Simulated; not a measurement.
## Calculated with an electronic-structure code: CaPt2, settings compared

input.yaml:

```yaml
crystal:
  lattice:
    - [0.0, 2.959647, 2.959647]
    - [2.959647, 0.0, 2.959647]
    - [2.959647, 2.959647, 0.0]
  atoms:
    - { symbol: Ca, position: [0.0, 0.0, 0.0] }
    - { symbol: Pt, position: [0.25, 0.25, 0.25] }
    - { symbol: Pt, position: [0.75, 0.75, 0.75] }
  symmetry: { tolerance: 0.0003 }
kpoints:
  mp_grid: { grid: [5, 5, 5], shift: [0, 0, 0] }
magnetization:
  spin_polarized: false
scf:
  occupations: { method: fermi_dirac }
hamiltonian:
  pseudopotentials: { kind: paw }
  xc: pbe
basis:
  ecutwfc: 420
output:
  forces: true
  stress: true
  eigenvalues: true
  write_density: true
  write_potential: true
  elf: true
  volumetric_format: npy
```

The command:

```bash
dft run input.yaml --threads 1 --pin off --max-ram 2560MiB --backend cpu --events-out ev --progress --plain --runs-dir out
```

Origin of the cell: a known structure type with other elements, at an estimated volume, so it need not be a known compound.

The smearing width isn't typed, so it takes its default of 0.1 eV.

Output of this run (shortened):

```
SCF iter   1: F=—  HF=-26861.705361 eV  Δρ=4.33e-3  dr2=5.37e-3
SCF iter   2: F=—  HF=-26861.705470 eV  Δρ=1.93e-3  dr2=2.25e-3  defer=1
SCF iter   3: F=—  HF=-26861.704529 eV  Δρ=3.18e-4  dr2=5.08e-5  defer=1
SCF iter   4: F=—  HF=-26861.704502 eV  Δρ=1.85e-4  dr2=2.43e-5  defer=1
SCF iter   5: F=—  HF=-26861.704497 eV  Δρ=5.42e-5  dr2=1.15e-6  defer=1
SCF iter   6: F=-26861.704496 eV  HF=-26861.704496 eV  Δρ=1.16e-5  dr2=7.89e-8
SCF 1 converged in 6 iterations: F = -26861.704496 eV  dr2 = 7.89e-8
SCF converged after 6 iterations
Free energy (F): -26861.704496 eV
Harris-Foulkes:  -26861.704496 eV  (|F-HF|=3.68e-8)
Internal energy: -26861.668828 eV  (E = F + TS)
E sigma→0 (E₀):  -26861.686662 eV
Entropy (-TS):   -0.035668 eV (-11.889 meV/atom)
Fermi energy:    16.910389 eV
--- Per-component energies (eV) ---
  E_band       = -491.105517
  E_kinetic    = 1576.596082
  E_local      = -4371.645131  (includes V_loc(G=0)·N_el)
  E_nonlocal   = 468.983906
  E_hartree    = 1633.817762
  E_xc         = -666.452966
  E_vxc        = -784.351967  (∫ρ·V_xc dr)
  E_paw        = -19770.377834  (= ΣΔE_a)
  E_vpaw       = -648.332634  (= ΣTr[D̂ρ^β])
  E_aug_tail   = 0.000363  (compensation charges beyond the density's cutoff)
  E_ewald      = -5732.591010
  E_smearing   = -0.035668  (= −TS)
  Σ components = -26861.704496   (vs F -26861.704496, Δ=0.00e0)
--- Forces (eV/Å), atoms counted from 1 ---
  atom   1  Ca    -0.000000     0.000000     0.000000
  atom   2  Pt     0.000000    -0.000000     0.000000
  atom   3  Pt     0.000000    -0.000000     0.000000
  max |Σ_I F_I| component: 6.48e-17 eV/Å
--- Stress (GPa, compression-positive) ---
       30.660520       0.000000       0.000000
        0.000000      30.660520       0.000000
        0.000000       0.000000      30.660520
  P = ⅓ Tr σ = 30.6605 GPa (306.605 kbar)
```

The same input was run again with these changes:

1. `scf.convergence.dr2_threshold` default → 1.0e-05; `hamiltonian.hubbard` default → { sites: [{ species: Pt, l: d, u_eff: 8.0 }], double_counting: fll }
2. `kpoints.mp_grid.grid` [5, 5, 5] → [2, 2, 2]
3. `kpoints.mp_grid.grid` [5, 5, 5] → [4, 4, 4]; `magnetization` { spin_polarized: false } → { spin_polarized: true } (starts: flip); typed moments: none
4. `scf.n_extra_bands` default → 8; `hamiltonian.hubbard` default → { sites: [{ species: Pt, l: d, u_eff: 1.0 }], double_counting: amf }

```csv
run,end,SCF iterations,P (GPa),max force component (eV/Å),moment (μB),ΔE(σ→0) (meV/atom)
base,converged,6,30.66,0.000,–,0
1,converged,7,33.68,0.000,–,–
2,converged,9,29.52,0.000,–,-54.56
3,converged,13,30.34,0.000,0.00,20.13
4,converged,9,30.72,0.000,–,–
```

Energies are compared only where functional, datasets, charge and starting cell are the same.

Not properties of the system: run 1 (too coarse or loose: `scf.convergence.dr2_threshold` = 1.0e-05), run 2 (too coarse or loose: `kpoints.mp_grid.grid` = [2, 2, 2]), run 3 (too coarse or loose: `kpoints.mp_grid.grid` = [4, 4, 4]).

Caveats of the base run: no moments, though an odd count or open d shells may carry them; no spin-orbit coupling, though heavy elements are present; the given cell is far from equilibrium, with atoms too close or a volume far off; the k mesh is coarse if the cell is a metal.

Run 1: the SCF threshold is loose for forces.
Run 3: spin is on but no moment was typed.

Time of the base run: 1.4 s of wall time on 1 CPU thread(s) of a shared host, from the program's own first density.
